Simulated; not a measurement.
# Eigenvalues along a path: TiSi (CsCl type)

```xyz
2
Lattice="3.1142 0.0000 0.0000 0.0000 3.1142 0.0000 0.0000 0.0000 3.1142" Properties=species:S:1:pos:R:3 pbc="T T T"
Ti    0.0000    0.0000    0.0000
Si    1.5571    1.5571    1.5571
```

The cell comes from a relaxation on PAW files under the same functional, begun from a prototype that needn't be the stable phase.

Computed with an electronic-structure code; functional PBE, scalar-relativistic. Settings: a Γ-centred 14×14×14 k mesh, Fermi–Dirac smearing of 0.05 eV, no spin polarisation. Methods: LAPW: all electrons, basis error target 1 meV/atom.

Path points, in fractions of the reciprocal vectors: Γ (0.000, 0.000, 0.000), X (0.000, 0.500, 0.000), M (0.500, 0.500, 0.000), R (0.500, 0.500, 0.500). The distance column jumps between branches of the path. Levels in eV from the Fermi level; bands 9 to 14, counted from the lowest band of the run. The gap is zero, the pressure -0.01 GPa.

```
# k(1/Å) point b9 b10 b11 b12 b13 b14
0.000 Γ -11.27 -1.54 -1.54 2.01 2.01 2.01
0.144 - -11.19 -1.66 -1.50 1.57 1.57 2.02
0.288 - -10.95 -2.08 -1.38 1.03 1.03 2.00
0.432 - -10.57 -2.85 -1.19 0.55 0.55 1.98
0.576 - -10.05 -3.84 -0.96 0.16 0.16 2.17
0.721 - -9.43 -4.87 -0.73 -0.12 -0.12 2.22
0.865 - -8.80 -5.77 -0.55 -0.30 -0.30 2.26
1.009 X -8.48 -6.20 -0.49 -0.36 -0.36 2.27
1.153 - -8.44 -6.11 -0.54 -0.46 -0.32 2.17
1.297 - -8.32 -5.86 -1.01 -0.39 -0.19 1.91
1.441 - -8.14 -5.46 -1.63 -0.36 0.00 1.58
1.585 - -7.92 -4.93 -2.29 -0.46 0.24 1.26
1.729 - -7.68 -4.32 -2.87 -0.78 0.49 0.99
1.873 - -7.49 -3.73 -3.28 -1.25 0.69 0.82
2.018 M -7.42 -3.43 -3.43 -1.51 0.76 0.76
2.221 - -7.59 -3.72 -3.36 -1.04 0.67 0.82
2.425 - -8.16 -3.80 -3.16 -0.38 0.50 0.98
2.629 - -9.03 -3.31 -2.85 -0.06 0.42 1.23
2.833 - -9.92 -2.46 -2.45 0.01 0.51 1.50
3.037 - -10.65 -2.03 -1.75 0.32 0.84 1.76
3.240 - -11.11 -1.68 -1.55 1.21 1.40 1.95
3.444 Γ -11.27 -1.54 -1.54 2.01 2.01 2.01
3.694 - -11.03 -1.64 -1.64 0.89 1.54 1.54
3.943 - -10.35 -1.92 -1.92 -0.32 0.96 0.96
4.193 - -9.32 -2.39 -2.39 -1.05 0.60 0.60
4.443 - -8.11 -3.01 -3.01 -1.10 0.67 0.67
4.692 - -6.85 -3.64 -3.64 -0.78 1.17 1.17
4.942 - -5.50 -4.08 -4.08 -2.07 1.92 2.00
5.191 R -4.24 -4.24 -4.24 -3.57 2.93 2.93
5.395 - -5.22 -4.17 -4.11 -2.39 2.02 2.05
5.599 - -6.27 -4.10 -3.74 -0.83 0.93 1.24
5.803 - -7.11 -4.31 -3.15 0.40 0.45 0.58
6.007 - -7.73 -4.89 -2.36 0.09 0.32 0.77
6.211 - -8.15 -5.55 -1.48 -0.24 -0.04 1.47
6.414 - -8.40 -6.03 -0.70 -0.43 -0.28 2.06
6.618 X -8.48 -6.20 -0.49 -0.36 -0.36 2.27
8.045 R -4.24 -4.24 -4.24 -3.57 2.93 2.93
8.189 - -4.87 -4.20 -4.20 -2.81 2.11 2.74
8.333 - -5.62 -4.10 -4.10 -1.69 1.16 2.33
8.477 - -6.26 -3.95 -3.95 -0.47 0.28 1.86
8.621 - -6.76 -3.77 -3.77 -0.47 0.81 1.43
8.765 - -7.13 -3.60 -3.60 -1.04 1.07 1.07
8.909 - -7.34 -3.48 -3.48 -1.39 0.84 0.84
9.054 M -7.42 -3.43 -3.43 -1.51 0.76 0.76
```

The run behind this (2 atoms in its input) took 15 s on one thread of Arm Neoverse V2, with a peak memory of 0.37 GiB. Launch command: `dft run input.yaml --threads 1 --pin off --max-ram 2048MiB --backend cpu --events-out ev --progress --plain --runs-dir out`. The host was shared, and the program was a development build.
